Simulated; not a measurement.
# Energy, volume and coordination in AlB3P4

Level of theory: DFT PBE, scalar-relativistic, plane waves, PAW. All cells share a 420 eV cutoff and Γ-centred k meshes spaced about 0.3 Å⁻¹ or finer (0.25 for metals, 2π included). No spin polarisation.

These are static total energies at zero pressure. Rows are sorted by volume; energies count from the lowest form computed. Coordination counts P atoms around Al and B (those within 1.25 times the shortest such distance or 1.15 times the sum of covalent radii).

| row | form | source | atoms | coordination | V (Å³/atom) | gap on mesh (eV) | ΔE (meV/atom) |
| --- | --- | --- | --- | --- | --- | --- | --- |
| 1 | P-4m2 | invented | 8 | Al 4, B 4 | 13.8 | 0.51 | 0 |
| 2 | R3m | invented | 8 | Al 4, B 4 | 13.8 | 0 | 37 |
| 3 | Pmn2_1 | invented | 16 | Al 4, B 4 | 13.8 | 0.80 | 1 |
| 4 | I-42m | invented | 8 | Al 4, B 4 | 13.8 | 0.92 | ? |
| 5 | P-43m | invented | 8 | Al 4, B 4 | 14.0 | 0.96 | 83 |

The cell of row 4:

```
Al B P
1.0
    -2.40496    2.40496    4.77999
     2.40496   -2.40496    4.77999
     2.40496    2.40496   -4.77999
Al B P
1 3 4
Direct
  0.00000 0.00000 0.00000
  0.50000 0.50000 0.00000
  0.75000 0.25000 0.50000
  0.25000 0.75000 0.50000
  0.14268 0.58822 0.00000
  0.58822 0.14268 0.00000
  0.85732 0.85732 0.44554
  0.41178 0.41178 0.55446
```

Q: How far above the lowest form does the open row lie?

A: 21 meV/atom, which puts it above row 3 and below row 2. Counting P atoms around Al and B, row 4 and the lowest form (row 1) both have Al 4, B 4.

An observed structure of this formula, if there is one, may be missing.

Kohn–Sham gaps at this level usually fall short of measured ones. The zero gap of R3m may come from the functional, which often closes small gaps, or the cell may be a true semimetal. Cells relaxed within their symmetry can be saddle points. Some types were kept out of the candidates beforehand, so the set may lack a known form.

Wall-clock times, where recorded: PBE cell relaxation (10 runs, 8 to 16 atoms), 11 s to 3.7 min each on one thread; PBE phonon run, 7.8 min on 3 threads. They ran on Arm Neoverse V2. Launch command of the longest: `dft run input.yaml --threads 3 --pin off --max-ram 7680MiB --backend cpu --events-out ev --progress --plain --runs-dir out`. Each time covers all that its run computed. The hosts were shared, and the program was a development build.
